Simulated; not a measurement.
Structure relaxation of CdAu

All numbers below come from DFT PBE, scalar-relativistic, plane waves, PAW. Cutoff 420 eV, Γ-centred k mesh, Gaussian smearing, no spin polarisation in the final step.

CdAu was placed on the nickel arsenide structure type (P6_3/mmc, No. 194), with Cd in place of Ni, Au in place of As, at a guessed volume.

```yaml
crystal:
  lattice:
    - [3.89008, 0.00000, 0.00000]
    - [-1.94504, 3.36890, 0.00000]
    - [0.00000, 0.00000, 5.55725]
  atoms:
    - { symbol: Cd, position: [0.00000, 0.00000, 0.00000] }
    - { symbol: Cd, position: [0.00000, 0.00000, 0.50000] }
    - { symbol: Au, position: [0.33333, 0.66667, 0.25000] }
    - { symbol: Au, position: [0.66667, 0.33333, 0.75000] }
```

Steps on the 6×6×4 mesh (4 atoms). 11 of 16 steps are shown, and the free energy counts from the last. Trial steps that were taken back and renewals of the plane-wave basis can be among the rows.

```tsv
step	ΔF (meV/atom)	V (Å³/atom)	P (GPa)
1	361.0	18.21	28.66
2	84.0	20.71	9.04
4	25.1	22.99	-0.42
5	24.8	22.87	-0.07
6	21.8	22.87	0.18
8	9.3	22.80	0.09
9	4.1	22.64	0.07
11	2.1	22.43	-0.06
13	1.1	22.51	0.21
15	-0.1	22.38	-0.03
16	0.0	22.38	-0.04
```

Steps on the 12×12×6 mesh (4 atoms). 11 of 18 steps are shown, and the free energy counts from the last.

| step | ΔF (meV/atom) | V (Å³/atom) | P (GPa) |
| --- | --- | --- | --- |
| 1 | 53.6 | 22.38 | -0.04 |
| 3 | 50.3 | 22.13 | -0.07 |
| 4 | 38.5 | 21.74 | -0.48 |
| 6 | 23.4 | 20.58 | -0.91 |
| 7 | 29.1 | 19.13 | 1.79 |
| 9 | 21.8 | 20.09 | 0.01 |
| 10 | 14.6 | 20.09 | 0.73 |
| 12 | 0.9 | 19.67 | -0.06 |
| 13 | 6.0 | 18.88 | 2.61 |
| 15 | -0.1 | 19.53 | 0.02 |
| 18 | 0.0 | 19.56 | -0.01 |

A final relaxation ran on a 18×18×6 mesh. The relaxed crystal, P6_3/mmc (No. 194):

```
Cd Au
1.0
     3.07809    0.00000    0.00000
    -1.53904    2.66570    0.00000
     0.00000    0.00000    9.46902
Cd Au
2 2
Direct
  0.00000 0.00000 0.00000
  0.00000 0.00000 0.50000
  0.33333 0.66667 0.25000
  0.66667 0.33333 0.75000
```

* Volume per atom: 19.42 Å³
* Density: 13.22 g/cm³
* Energy over the elements: -0.11 eV/atom
* Gap on the 18×18×6 mesh: 0 eV (a metal)

Formation energies are uncorrected and refer to the elements' standard structures at the same level.

The final run used a 18×18×6 mesh on its 4-atom cell and 0.10 eV smearing. For metals, differences of a few meV/atom aren't resolved. Spin–orbit coupling is left out.

Symmetry constrained the relaxation, so the result can be a saddle point.

Cost: 4 runs of about 7.7 core-minutes in all, on Arm Neoverse V2 (shared hosts).